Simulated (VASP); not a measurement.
# SnTe: elastic tensor

SnTe, Fm-3m (no. 225), 2 atoms in the cell. LDA, elastic tensor by finite differences; PAW potentials Te, Sn_d (LDA set).

Geometry: relaxed with this functional.

## Input

INCAR:
```
SYSTEM = SnTe
PREC = Accurate ; ENCUT = 530
EDIFF = 1E-7 ; ISMEAR = 0
SIGMA = 0.02 ; LREAL = .False.
LASPH = .True. ; ALGO = Normal
NELM = 120 ; LWAVE = .False.
LCHARG = .False. ; GGA = CA
IBRION = 6 ; NFREE = 2
POTIM = 0.015 ; NSW = 1
ISIF = 3 ; KPAR = 2
```

KPOINTS:
```
Automatic mesh
0
Gamma
  10 10 10
  0 0 0
```

POSCAR:
```
SnTe
1.0
    0.0000000000      3.1199280351      3.1199280351
    3.1199280351      0.0000000000      3.1199280351
    3.1199280351      3.1199280351      0.0000000000
Te Sn
1 1
Direct
    0.5000000000      0.5000000000      0.5000000000
    0.0000000000      0.0000000000      0.0000000000
```

Commands:
```
cat potpaw_LDA.64/Te/POTCAR potpaw_LDA.64/Sn_d/POTCAR > POTCAR
mpirun -np 2 vasp_std > vasp.out
```

## Result

- Bulk modulus (GPa): 50.8
- Shear modulus (GPa): 32.2
- Lowest eigenvalue of the elastic tensor (GPa): 17.8
- Young's modulus (GPa): 79.8
- Poisson's ratio: 0.238

Elastic tensor (GPa):

|  | xx | yy | zz | yz | xz | xy |
|---|---|---|---|---|---|---|
| xx | 145.5 | 3.4 | 3.4 | 0.0 | 0.0 | -0.0 |
| yy | 3.4 | 145.5 | 3.4 | 0.0 | 0.0 | -0.0 |
| zz | 3.4 | 3.4 | 145.5 | -0.0 | 0.0 | -0.0 |
| yz | 0.0 | 0.0 | -0.0 | 17.8 | 0.0 | 0.0 |
| xz | 0.0 | 0.0 | 0.0 | 0.0 | 17.8 | 0.0 |
| xy | -0.0 | -0.0 | -0.0 | 0.0 | 0.0 | 17.8 |

Note on the elastic constants: the cell is under a tension of 0.06 GPa (a pressure of −0.06 GPa), the mean of the first three numbers on the first "in kB" line of OUTCAR. With IBRION = 6, VASP's tables follow a convention in which the nine constants of the upper-left block (C11, C12, …, C33) lack the cell's pressure, while stability, moduli and sound speeds follow from the slopes of stress against strain, which include it. So 0.06 GPa was taken from those nine, and the others, such as C44, are unchanged. That makes C11 145.5 GPa in place of 145.6.

Limits: the cell was relaxed beforehand at a higher cutoff and on a dense mesh; whether these settings would do for relaxing it wasn't tried.

VASP 6.6.1 took 989 s on 2 cores (Intel Xeon Platinum 8259CL @ 2.50GHz (Skylake/Cascade Lake)), a shared host.
